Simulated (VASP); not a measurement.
# SiO₂, density of states: which settings are enough?

SiO₂, P4_12_12 (no. 92), 12 atoms in the cell. PBE; PAW potentials Si, O (PBE set). VASP 6.6.1.

Wanted: density of states by 0.5 eV bins within 8 %.

What the run is for: density of states.

Caution: the series after EDIFF ran at its loose choice, so their scatter is partly unfinished convergence.

POSCAR:
```
SiO2
1.0
    4.9820000000      0.0000000000      0.0000000000
    0.0000000000      4.9820000000      0.0000000000
    0.0000000000      0.0000000000      6.9630000000
Si O
4 8
Direct
    0.7989700000      0.2010300000      0.7500000000
    0.7010300000      0.7010300000      0.5000000000
    0.2010300000      0.7989700000      0.2500000000
    0.2989700000      0.2989700000      0.0000000000
    0.1034700000      0.2398900000      0.8218700000
    0.2601100000      0.6034700000      0.0718700000
    0.8965300000      0.7601100000      0.3218700000
    0.7398900000      0.3965300000      0.5718700000
    0.6034700000      0.2601100000      0.9281300000
    0.7601100000      0.8965300000      0.6781300000
    0.3965300000      0.7398900000      0.4281300000
    0.2398900000      0.1034700000      0.1781300000
```

The series start from Plane-wave cutoff (eV): 460; k-point mesh: 8 × 8 × 6; Energy points (NEDOS): 2001; Occupations for the DOS: ISMEAR=-5; Electronic threshold (eV): 1e-6; Precision mode (PREC): Accurate. Each series keeps the choices made before it, and each single choice may use up half of a tolerance. Times cover all steps of a run.

## Plane-wave cutoff (eV)

| Plane-wave cutoff (eV) | Density of states by 0.5 eV bins, largest deviation against the largest value | Time (s) |
|---|---|---|
| 320 | 2.4 % | 29 |
| 400 | 0.87 % | 42 |
| 460 | 0.28 % | 60 |
| 520 | 0.3 % | 68 |
| 640 (reference) | 0 % | 89 |

Chosen: 320, the loosest value from which every tighter one stays within half of the tolerance.

## k-point mesh

| k-point mesh | Density of states by 0.5 eV bins, largest deviation against the largest value | Time (s) |
|---|---|---|
| 3 × 3 × 3 | 8.9 % | 15 |
| 4 × 4 × 3 | 10 % | 16 |
| 5 × 5 × 4 | 4.9 % | 19 |
| 6 × 6 × 5 | 3.4 % | 21 |
| 8 × 8 × 6 | 2.3 % | 29 |
| 9 × 9 × 7 | 0.95 % | 28 |
| 11 × 11 × 8 | 0.61 % | 39 |
| 13 × 13 × 10 (reference) | 0 % | 55 |

Chosen: 6 × 6 × 5.

## Energy points (NEDOS)

| Energy points (NEDOS) | Density of states by 0.5 eV bins, largest deviation against the largest value | Time (s) |
|---|---|---|
| 301 | 8.7 % | 26 |
| 501 | 5.2 % | 25 |
| 1001 | 1.6 % | 24 |
| 2001 | 0.46 % | 21 |
| 4001 (reference) | 0 % | 23 |

Chosen: 1001.

## Occupations for the DOS

| Occupations for the DOS | Density of states by 0.5 eV bins, largest deviation against the largest value | Time (s) |
|---|---|---|
| ISMEAR=-5 | 0 % | 24 |
| ISMEAR=-4 | 0 % | 23 |
| ISMEAR=0 SIGMA=0.05 | 5.2 % | 22 |
| ISMEAR=0 SIGMA=0.1 | 4.6 % | 21 |
| ISMEAR=-15 SIGMA=0.025 | 0 % | 21 |

Chosen: ISMEAR=-5; no other choice that stays within half of the tolerance saves 30 % of the time.

## Electronic threshold (eV)

| Electronic threshold (eV) | Density of states by 0.5 eV bins, largest deviation against the largest value | Time (s) |
|---|---|---|
| 0.001 | 0.064 % | 18 |
| 0.0001 | 0.073 % | 19 |
| 1e-5 | 0.26 % | 20 |
| 1e-6 (reference) | 0 % | 24 |

Chosen: 0.001.

## Precision mode (PREC)

| Precision mode (PREC) | Density of states by 0.5 eV bins, largest deviation against the largest value | Time (s) |
|---|---|---|
| Normal | 2 % | 12 |
| Accurate (reference) | 0 % | 18 |

Chosen: Normal.

## All choices together

| Input | Density of states by 0.5 eV bins, largest deviation against the largest value | Time (s) |
|---|---|---|
| the program's defaults in the DOS step but for cutoff and precision (naive) | 12 % | 28 |
| chosen settings | 2.8 % | 12 |
| reference settings throughout | 0 % | 159 |

The tolerance is met.

## The input

INCAR.step1:
```
ALGO     = Normal         # electronic algorithm
EDIFF    = 0.001          # SCF threshold, eV
EFERMI   = MIDGAP       
ENCUT    = 320            # plane-wave cutoff, eV
GGA      = PE             # functional
GGA_COMPAT= F            
ISMEAR   = 0              # smearing method
KPAR     = 8            
LASPH    = T              # aspherical terms in the spheres
LCHARG   = T              # write CHGCAR
LREAL    = F              # projectors in reciprocal space
LWAVE    = F              # write WAVECAR
NBANDS   = 68             # bands
NELM     = 120            # most SCF steps
PREC     = Normal         # precision mode
SIGMA    = 0.03           # smearing width, eV
```

INCAR.step2, as INCAR.step1 but for:
```
- ISMEAR = 0
- LCHARG = T
- SIGMA = 0.03
+ EMAX = 10.9053
+ EMIN = -14.0947
+ ICHARG = 11
+ ISMEAR = -5
+ LCHARG = F
+ LORBIT = 11
+ NEDOS = 1001
```

KPOINTS.step1:
```
k-points
0
Gamma
  5 5 4
```

KPOINTS.step2:
```
Automatic mesh
0
Gamma
  6 6 5
  0 0 0
```

Commands (each step's output is kept before the next begins):
```
cat potpaw_PBE.64/Si/POTCAR potpaw_PBE.64/O/POTCAR > POTCAR
cp INCAR.step1 INCAR
cp KPOINTS.step1 KPOINTS
mpirun -np 8 vasp_std > vasp.out
cp INCAR.step2 INCAR
cp KPOINTS.step2 KPOINTS
mpirun -np 8 vasp_std > vasp.out
```

The chosen input took VASP 6.6.1 12 s on 8 cores (AMD EPYC 9R45 (Zen 5)), a shared host.

## An input that fails: tetrahedra on too few k points

VASP's message: IBZKPT: tetrahedron method fails for NKPT<4. NKPT = 1.

k mesh: 8 × 8 × 6 becomes 1 × 1 × 1.

Changes against the starting input:
```
(step 2)
- NELM = 120
- KPAR = 8
+ NELM = 74
```
